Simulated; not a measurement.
Computed with DFT PBE, scalar-relativistic, plane waves, PAW. All cells share a 420 eV cutoff and Γ-centred k meshes spaced at most about 0.3 Å⁻¹ (about 0.25 or finer for metals, 2π included). No spin polarisation.

Each guess is relaxed in cell and atoms at zero pressure, on a coarse mesh first where it starts far from rest and then on a converged one. The steps can't lower the symmetry of the start, but it can rise. Energies are static (0 K, no zero-point motion).

Two unrelaxed guesses for Ta3W2:

A.

```cif
data_structure
_symmetry_space_group_name_H-M 'Fmmm'
_symmetry_Int_Tables_number 69
_cell_length_a 3.2388
_cell_length_b 4.5803
_cell_length_c 22.9015
_cell_angle_alpha 90.000
_cell_angle_beta 90.000
_cell_angle_gamma 90.000
_cell_volume 339.73
loop_
_atom_site_label
_atom_site_type_symbol
_atom_site_symmetry_multiplicity
_atom_site_Wyckoff_symbol
_atom_site_fract_x
_atom_site_fract_y
_atom_site_fract_z
_atom_site_occupancy
Ta1 Ta 8 i 0.50000 0.00000 0.40000 1
Ta2 Ta 4 b 0.50000 0.00000 0.00000 1
W1 W 8 i 0.50000 0.00000 0.20000 1
```

B.

```cif
data_structure
_symmetry_space_group_name_H-M 'Fmmm'
_symmetry_Int_Tables_number 69
_cell_length_a 3.2388
_cell_length_b 4.5803
_cell_length_c 22.9015
_cell_angle_alpha 90.000
_cell_angle_beta 90.000
_cell_angle_gamma 90.000
_cell_volume 339.73
loop_
_atom_site_label
_atom_site_type_symbol
_atom_site_symmetry_multiplicity
_atom_site_Wyckoff_symbol
_atom_site_fract_x
_atom_site_fract_y
_atom_site_fract_z
_atom_site_occupancy
Ta1 Ta 4 a 0.00000 0.00000 0.00000 1
Ta2 Ta 8 i 0.00000 0.00000 0.20000 1
W1 W 8 i 0.50000 0.00000 0.10000 1
```

Question: Do they relax into the same structure? If not, which is lower?

Answer: No. B ends lower, by 13 meV/atom. A: Fmmm at 17.0 Å³/atom → Fmmm at 17.3 Å³/atom; B: Fmmm at 17.0 Å³/atom → Fmmm at 17.3 Å³/atom. Counting all near atoms (those within 1.25 times the shortest distance at each site; a plus sign parts nearer from farther groups), the end of A and the end of B both have Ta 8+6, W 8+6. End of A. Conventional cell: a = 3.242 Å, b = 4.645 Å, c = 22.963 Å. Ta on a site of symmetry mm2 is surrounded by 2 W at 2.79 Å, 6 Ta at 2.83–2.89 Å, 4 Ta at 3.24–3.33 Å and 2 W at 3.25 Å; Ta on a site of symmetry mmm has 8 Ta at 2.83–2.89 Å and 6 Ta at 3.24–3.33 Å; W is surrounded by 6 W at 2.71–2.83 Å, 2 Ta at 2.79 Å, 4 W at 3.18–3.24 Å and 2 Ta at 3.25 Å. End of B. Conventional cell: a = 3.250 Å, b = 4.654 Å, c = 22.840 Å. Around Ta on a site of symmetry mmm lie 4 W at 2.78 Å, 4 Ta at 2.84 Å, 4 W at 3.24 Å and 2 Ta at 3.25 Å; Ta on a site of symmetry mm2 is surrounded by 2 W at 2.78 Å, 6 Ta at 2.84–2.89 Å, 2 W at 3.24 Å and 4 Ta at 3.25–3.34 Å; W is surrounded by 4 Ta at 2.78 Å, 4 W at 2.84 Å, 4 Ta at 3.24 Å and 2 W at 3.25 Å.

Shaken at random and relaxed again, the end of A came back. Shaken at random and relaxed again, the end of B came back. Neither end is the lowest form computed: that has Ta and W ordered on bcc sites, space group I4/mmm (No. 139) and lies 38 meV/atom below the better end. For metals, differences of a few meV/atom aren't resolved. Spin–orbit coupling, which can matter for Ta and W, is left out. Some types were kept out of the candidates beforehand, so the set may lack a known form.
